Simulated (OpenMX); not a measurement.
The system is GaF.

```
Ga F
1.0
     2.88766    0.00000    0.00000
     0.00000    2.88766    0.00000
     0.00000    0.00000    3.91613
Ga F
1 1
Direct
  0.00000 0.00000 0.00000
  0.50000 0.50000 0.50000
```

The cell was built by a generator and needn't be a form met in nature.

Base run:

```yaml
Program: OpenMX 3.8.5
Functional: PBE
Dispersion: D4
Potentials_or_basis: OpenMX 2013 PBE set, Ga7.0-s3p2d2, F6.0-s2p2d1, grid cutoff 500 Ry
k_mesh: 7 × 7 × 5
Occupations: fermi-dirac, width 0.05 eV
Spin: no spin polarisation
```

Its results: band gap on the k mesh 0.78 eV, indirect (least direct gap 1.98 eV); pressure -5.0 GPa.

Q: The run is repeated on the same cell with these changes: dispersion from D4 to none. What comes out?

A: Band gap on the k mesh 0.78 eV, indirect (least direct gap 1.98 eV); pressure -3.0 GPa.

Dispersion adds attraction, which lowers the pressure at fixed volume and, as a term added to the energy, leaves the levels alone.

Caveats: an odd mesh through Γ misses points on the zone boundary, where band edges often lie; the basis of atomic orbitals isn't converged, which shifts pressures, moduli and gaps.

Not every run made on this cell is shown here.

Wall time of the runs with 2 atoms in the input: PBE single point, 1.7 min; PBE+D4 single point, 1.7 min. They ran on one thread of Intel Xeon 6975P-C (Granite Rapids). The times give a sense of scale, and aren't a controlled comparison. The hosts were shared with other jobs, which can slow a run.
